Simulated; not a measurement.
## Fe, fcc: geometry optimisation

All numbers below come from DFT, revPBE, plane waves (420 eV) with PAW, scalar-relativistic. (PAW data from PBE, frozen cores regenerated.)

k-point mesh 12×12×9, Fermi-Dirac smearing 0.05 eV, starting moments 2.50, -2.50 μB. Cell and atoms relax.

Starting structure:

```yaml
crystal:
  lattice:
    - [2.5537611755, 0.0, 0.0]
    - [0.0, 2.5537611755, 0.0]
    - [0.0, 0.0, 3.6115636895]
  atoms:
    - { symbol: Fe, position: [0.0, 0.0, 0.0], spin: 2.5 }
    - { symbol: Fe, position: [0.5, 0.5, 0.5], spin: -2.5 }
hamiltonian:
  xc: revpbe
  pseudopotentials:
    kind: paw
    paw:
      Fe: "pseudopotentials/Fe.paw"
basis:
  ecutwfc: 420
  fft_grid_basis: typed
kpoints:
  mp_grid: { grid: [12, 12, 9], shift: [0, 0, 0] }
magnetization:
  spin_polarized: true
scf:
  occupations: { method: fermi_dirac, width: 0.05 }
relax:
  max_steps: 60
  f_tol: 0.01
  cell: {}
```

Problem. The pressure at the start is -10.1 GPa. By how much does the volume change?

Solution. From 11.78 to 11.10 Å³ per atom, -5.8 %. The final cell has a = 2.434 Å, c = 3.747 Å (c/a = 1.539).

The cell has left the fcc structure type; it ends in I4/mmm.

Problem. How much energy does the relaxation gain?

Solution. 62.5 meV per atom.

Path of the relaxation (the plane waves are chosen anew near the end, which can shift the energy a little):

| step | E − E(final) (meV/atom) | V (Å³/atom) | P (GPa) | max force (eV/Å) |
| --- | --- | --- | --- | --- |
| 0 | 62.50 | 11.777 | -10.08 | 0.000 |
| 1 | 10.62 | 11.362 | -5.16 | 0.000 |
| 2 | 2.73 | 10.922 | 3.57 | 0.000 |
| 3 | -0.49 | 11.090 | 0.10 | 0.000 |
| 4 | -0.50 | 11.091 | 0.02 | 0.000 |
| 5 | 0.00 | 11.091 | 0.10 | 0.000 |
| 6 | 0.01 | 11.100 | -0.02 | 0.000 |
| 7 | 0.00 | 11.100 | -0.02 | 0.000 |

Problem. Which magnetic state does it end in?

Solution. antiferromagnetic, largest moment 1.71 μB in the atomic sphere; moments 1.71, -1.71 μB.

The revPBE relaxation behind this (2 atoms in its input) took 60 s (wall time) on 2 threads of Intel Xeon Platinum 8259CL (Skylake/Cascade Lake). The host was shared, so the time is rough. The program was a development build.
